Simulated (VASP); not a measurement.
# MgSe (strained zincblende), r²SCAN single-point calculation: the unnamed code's output and VASP's

```
Mg Se
1.0
     0.00000    2.94381    3.01334
     2.94381    0.00000    3.01334
     2.94381    2.94381    0.00000
Mg Se
1 1
Direct
  0.00000 0.00000 0.00000
  0.25000 0.25000 0.25000
```

The unnamed code printed

```
SCF 1 converged in 6 iterations: F = -7407.466551 eV  dr2 = 7.78e-9
  greatest PAW one-centre occupation: 1.000 electrons in one spin orbital (limit 2), on the Mg atom at site 0 (counted from 0), in its partial waves of l = 0
NSCF: frozen V_eff on 6 k-points
SCF converged after 6 iterations
Free energy (F): -7407.466551 eV
Harris-Foulkes:  -7407.466551 eV  (|F-HF|=9.28e-9)
Internal energy: -7407.466551 eV  (E = F + TS)
E sigma→0 (E₀):  -7407.466551 eV
Fermi energy:    3.942206 eV
--- Per-component energies (eV) ---
  E_band       = -799.090261
  E_kinetic    = 195.755343
  E_local      = -4402.802932  (includes V_loc(G=0)·N_el)
  E_nonlocal   = -500.611966
  E_hartree    = 1941.448839
  E_xc         = -126.578690
  E_vxc        = -146.589107  (∫ρ·V_xc dr)
  E_paw        = -2220.811921  (= ΣΔE_a)
  E_vpaw       = 164.464008  (= ΣTr[D̂ρ^β])
  E_aug_tail   = -0.000210  (compensation charges beyond the density's cutoff)
  E_vtau       = 7.798606  (kinetic-family band-sum trace: ∫τ·v_τ [+ j·A + Jᵃ·Aᵃ] dr)
  E_ewald      = -2292.074036
  E_core_change = -1.790978  (= ΣΔE_core)
  E_smearing   = -0.000000  (= −TS)
  E_closure    = -0.000000  (closes the sum)
  Σ components = -7407.466551   (vs F -7407.466551, Δ=0.00e0)
--- Forces (eV/Å), atoms counted from 1 ---
  atom   1  Mg     0.00000000     0.00000000     0.00000000
  atom   2  Se    -0.00000000     0.00000000     0.00000000
  max |Σ_I F_I| component: 1.01e-16 eV/Å
--- Stress (GPa, compression-positive) ---
        0.491438      -0.000000       0.000000
       -0.000000       0.491438       0.000000
        0.000000       0.000000      -0.001156
  P = ⅓ Tr σ = 0.3272 GPa (3.272 kbar)
--- Band table (eV; the first three rows and the last of 59) ---
  k-point 0: bands = ["-73.2222", "-42.2617", "-42.2617", "-42.2588", "-42.2570", "-42.2535", "-38.3234", "-38.3234", "-38.3185", "-8.1031", "3.8727", "3.9422", "3.9422", "7.2821", "11.7225", "11.7303", "11.7303"]
  k-point 1: bands = ["-73.2222", "-42.2617", "-42.2616", "-42.2588", "-42.2570", "-42.2535", "-38.3237", "-38.3235", "-38.3186", "-8.0258", "3.1873", "3.8296", "3.8885", "7.9865", "11.5620", "11.9006", "11.9216"]
  k-point 2: bands = ["-73.2221", "-42.2616", "-42.2615", "-42.2587", "-42.2570", "-42.2535", "-38.3242", "-38.3236", "-38.3189", "-7.8274", "1.9745", "3.6782", "3.7674", "8.8029", "11.7372", "11.9398", "12.0408"]
  k-point 58: bands = ["-73.2221", "-42.2613", "-42.2613", "-42.2585", "-42.2571", "-42.2534", "-38.3242", "-38.3242", "-38.3205", "-7.3408", "0.9101", "2.8728", "2.8728", "7.8430", "9.5705", "15.4599", "16.2556"]
```

Datasets and cutoffs are each program's own. VASP's cell holds 8 valence electrons and the unnamed code's 26. The unnamed code's stress includes a Pulay correction; VASP's doesn't.

Problem. What does VASP give for the same cell and level of theory?

Solution. gap between bands v and c 3.32 eV; least direct gap 3.32 eV; pressure 0.1 GPa.

From OUTCAR

```
k-points           NKPTS =     59   k-points in BZ     NKDIM =     59   number of bands    NBANDS=     11

   NELECT =       8.0000    total number of electrons

   dimension x,y,z NGX =    32 NGY =   32 NGZ =   32
   dimension x,y,z NGXF=    64 NGYF=   64 NGZF=   64

  energy-cutoff  :      520.00
  volume of cell :       52.23
      direct lattice vectors                 reciprocal lattice vectors
     0.000000000  2.943806071  3.013338174    -0.169848145  0.169848145  0.165928937
     2.943806071  0.000000000  3.013338174     0.169848145 -0.169848145  0.165928937
     2.943806071  2.943806071  0.000000000     0.169848145  0.169848145 -0.165928937

 k-points in reciprocal lattice and weights: KPOINTS created by Atomic Simulation Env
   0.00000000  0.00000000  0.00000000       0.002
   0.12500000  0.00000000  0.00000000       0.016
   0.25000000  0.00000000  0.00000000       0.016
   0.37500000 -0.00000000  0.00000000       0.016
   0.50000000  0.00000000  0.00000000       0.008
   0.12500000  0.12500000  0.00000000       0.004
   0.25000000  0.12500000  0.00000000       0.016
   0.37500000  0.12500000  0.00000000       0.016
   ...

 E-fermi :   0.4979

 k-point     1 :       0.0000    0.0000    0.0000
  band No.  band energies     occupation
      1     -11.6255      2.00000
      2       0.3519      2.00000
      3       0.4218      2.00000
      4       0.4218      2.00000
      5       3.7459      0.00000
      6       8.1790      0.00000
      7       8.1865      0.00000
      8       8.1865      0.00000
      9      11.1380      0.00000
     10      11.5516      0.00000
     11      13.0704      0.00000

 k-point     2 :       0.1250    0.0000    0.0000
  band No.  band energies     occupation
      1     -11.5488      2.00000
      2      -0.3359      2.00000
      3       0.3086      2.00000
      4       0.3677      2.00000
      5       4.4517      0.00000
      6       8.0195      0.00000
      7       8.3571      0.00000
      8       8.3777      0.00000
      9      10.6430      0.00000
     10      10.9572      0.00000
     11      12.9187      0.00000

 k-point     3 :       0.2500    0.0000    0.0000
  band No.  band energies     occupation
      1     -11.3518      2.00000
      2      -1.5510      2.00000
      3       0.1564      2.00000
      4       0.2459      2.00000
      5       5.2657      0.00000
      6       8.2004      0.00000
      7       8.4015      0.00000
      8       8.5006      0.00000
      9      10.7771      0.00000
     10      10.8527      0.00000
     11      12.0818      0.00000

 k-point     4 :       0.3750   -0.0000    0.0000
  band No.  band energies     occupation
      1     -11.1350      2.00000
      2      -2.4848      2.00000
      3       0.0183      2.00000
      4       0.1344      2.00000
      5       5.3646      0.00000
      6       7.9951      0.00000
      7       8.1995      0.00000
      8       8.9990      0.00000
      9      12.0465      0.00000
     10      12.0959      0.00000
     11      12.2961      0.00000

 k-point     5 :       0.5000    0.0000    0.0000
  band No.  band energies     occupation
      1     -11.0380      2.00000
      2      -2.8328      2.00000
      3      -0.0356      2.00000
      4       0.0909      2.00000
      5       5.3165      0.00000
      6       7.8356      0.00000
      7       8.0379      0.00000
      8       9.2290      0.00000
      9      12.9264      0.00000
     10      13.8128      0.00000
     11      14.0286      0.00000

 k-point     6 :       0.1250    0.1250    0.0000
  band No.  band energies     occupation
      1     -11.5265      2.00000
      2      -0.3710      2.00000
      3       0.2311      2.00000
      4       0.2311      2.00000
      5       4.6847      0.00000
      6       7.6223      0.00000
      7       8.6553      0.00000
      8       8.6553      0.00000
      9       9.5494      0.00000
     10      11.8072      0.00000
     11      13.9785      0.00000

 k-point     7 :       0.2500    0.1250    0.0000
  band No.  band energies     occupation
      1     -11.3719      2.00000
      2      -1.2532      2.00000
      3       0.0517      2.00000
      4       0.0595      2.00000
      5       5.5106      0.00000
      6       7.4078      0.00000
      7       8.3400      0.00000
      8       9.0302      0.00000
      9       9.8242      0.00000
     10      11.8245      0.00000
     11      13.4024      0.00000

 k-point     8 :       0.3750    0.1250    0.0000
  band No.  band energies     occupation
      1     -11.1594      2.00000
      2      -2.1743      2.00000
      3      -0.2097      2.00000
      4      -0.0465      2.00000
      5       5.8537      0.00000
      6       7.3831      0.00000
      7       8.5237      0.00000
      8       8.8497      0.00000
      9      11.1586      0.00000
     10      12.7421      0.00000
     11      12.9373      0.00000

 ...

  Total        0.0958994      0.0958994     -0.0671403      0.0000000      0.0000000     -0.0000000
  in kB        2.9419150      2.9419150     -2.0596707      0.0000000      0.0000000     -0.0000000
  external PRESSURE =       1.2747198 kB  Pullay stress =       0.0000000 kB

 POSITION                                       TOTAL-FORCE (eV/Angst)
 -----------------------------------------------------------------------------------
      0.00000      0.00000      0.00000        -0.000000     -0.000000     -0.000000
      1.47190      1.47190      1.50667         0.000000      0.000000      0.000000
 -----------------------------------------------------------------------------------
    total drift:                                0.000004      0.000004      0.000004

  FREE ENERGIE OF THE ION-ELECTRON SYSTEM (eV)
  ---------------------------------------------------
  free  energy   TOTEN  =       -21.3970839618 eV

  energy  without entropy=      -21.3970839618  energy(sigma->0) =      -21.39708396
```

Run time: the r2SCAN single point behind this (2 atoms in its input) needed 65 s of wall time on one MPI rank of Intel Xeon Platinum 8488C. Launch command: `mpirun -np 1 vasp_std`. The host was shared, so the time is rough.
